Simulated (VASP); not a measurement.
# Settings for AlNi₃: optical spectrum of independent particles

AlNi₃, Pm-3m (no. 221), 4 atoms in the cell. PBE, independent-particle dielectric function; PAW potentials Ni, Al (PBE set). VASP 6.6.1.

Wanted: intraband plasma frequency within 3 %; spectrum broadened by 0.3 eV (imaginary part of ε) within 12 %.

POSCAR:
```
AlNi3
1.0
    3.5230547267      0.0000000000      0.0000000000
    0.0000000000      3.5230547267      0.0000000000
    0.0000000000      0.0000000000      3.5230547267
Ni Al
3 1
Direct
    0.5000000000      0.5000000000      0.0000000000
    0.5000000000      0.0000000000      0.5000000000
    0.0000000000      0.5000000000      0.5000000000
    0.0000000000      0.0000000000      0.0000000000
```

The series start from Bands in all (NBANDS): 40; Plane-wave cutoff (eV): 320; k mesh: 12 × 12 × 12; Occupations (ISMEAR): 0. Each series keeps the choices made before it, and each single choice may use up half of a tolerance. Times cover all steps of a run.

## Bands in all (NBANDS)

| Bands in all (NBANDS) | Intraband plasma frequency (eV) | Spectrum broadened by 0.3 eV (imaginary part of ε), largest deviation against the largest value | Time (s) |
|---|---|---|---|
| 24 | 4.233 | 0.036 % | 30 |
| 32 | 4.233 | 0.0024 % | 38 |
| 40 | 4.233 | 0 % | 48 |
| 52 | 4.233 | 0 % | 52 |
| 76 (reference) | 4.233 | 0 % | 57 |

## Plane-wave cutoff (eV)

| Plane-wave cutoff (eV) | Intraband plasma frequency (eV) | Spectrum broadened by 0.3 eV (imaginary part of ε), largest deviation against the largest value |
|---|---|---|
| 190 | 4.496 | 9.3 % |
| 230 | 4.327 | 1.4 % |
| 270 | 4.238 | 0.33 % |
| 320 | 4.233 | 0.42 % |
| 380 (reference) | 4.236 | 0 % |

## k mesh

| k mesh | Intraband plasma frequency (eV) | Spectrum broadened by 0.3 eV (imaginary part of ε), largest deviation against the largest value | Time (s) |
|---|---|---|---|
| 6 × 6 × 6 | 3.709 | 13 % | 20 |
| 9 × 9 × 9 | 4.227 | 2.6 % | 23 |
| 12 × 12 × 12 | 4.238 | 2.2 % | 32 |
| 15 × 15 × 15 (reference) | 4.269 | 0 % | 40 |

## Occupations (ISMEAR)

| Occupations (ISMEAR) | Intraband plasma frequency (eV) | Spectrum broadened by 0.3 eV (imaginary part of ε), largest deviation against the largest value | Time (s) |
|---|---|---|---|
| 0 | 4.227 | 0 % | 23 |
| -1 | 4.047 | 10 % | 22 |
| 1 | 4.408 | 3.8 % | 21 |

## Question

The rows run from the loosest to the tightest (no order: occupations). For each series: choose the loosest value from which every tighter one stays within half of the tolerance; where there is no order, keep the first row unless others stay within half of the tolerance and take at least 30 % less time, and then take the fastest.

## Answer

- Bands in all (NBANDS): 24
- Plane-wave cutoff (eV): 270
- k mesh: 9 × 9 × 9
- Occupations (ISMEAR): 0

## All choices together

| Input | Intraband plasma frequency (eV) | Spectrum broadened by 0.3 eV (imaginary part of ε), largest deviation against the largest value | Time (s) |
|---|---|---|---|
| ground-state mesh, default bands (naive) | 4.263 | 15 % | 20 |
| chosen settings | 4.227 | 2.7 % | 23 |
| reference settings throughout | 4.263 | 0 % | 92 |

The tolerance is met.

## The input

INCAR.step1:
```
SYSTEM = AlNi3
EDIFF = 1E-7
ENCUT = 270
ISMEAR = 1
ISPIN = 2
KPAR = 4
LASPH = .True.
LCHARG = .True.
LMAXMIX = 4
LWAVE = .False.
MAGMOM = 1 1 1 0
PREC = Accurate
SIGMA = 0.1
```

INCAR.step2:
```
SYSTEM = AlNi3
CSHIFT = 0.1
EDIFF = 1E-6
ENCUT = 270
ICHARG = 11
ISMEAR = 0
ISPIN = 2
KPAR = 4
LASPH = .True.
LCHARG = .False.
LMAXMIX = 4
LOPTICS = .True.
LWAVE = .False.
MAGMOM = 1 1 1 0
NBANDS = 24
NEDOS = 3000
OMEGAMAX = 30
PREC = Accurate
SIGMA = 0.3
```

KPOINTS.step1:
```
k-points
0
Gamma
  8 8 8
```

KPOINTS.step2:
```
Automatic mesh
0
Gamma
  9 9 9
  0 0 0
```

Commands (each step's output is kept before the next begins):
```
cat potpaw_PBE.64/Ni/POTCAR potpaw_PBE.64/Al/POTCAR > POTCAR
cp INCAR.step1 INCAR
cp KPOINTS.step1 KPOINTS
mpirun -np 4 vasp_std > vasp.out
cp INCAR.step2 INCAR
cp KPOINTS.step2 KPOINTS
mpirun -np 4 vasp_std > vasp.out
```

Limits: Spectra are compared up to 10 eV; the smearing width was kept fixed.

The chosen input took VASP 6.6.1 23 s on 4 cores (Intel Xeon Platinum 8259CL @ 2.50GHz (Skylake/Cascade Lake)), a shared host.

## An input that fails: LPEAD on a metal

It runs to its end, but against the unchanged starting input it is off by 100 % in the intraband plasma frequency, 100 % in the spectrum broadened by 0.3 eV (imaginary part of ε).

k mesh: 12 × 12 × 12 becomes 6 × 6 × 6.

Changes against the starting input:
```
(step 2)
+ LPEAD = True
```
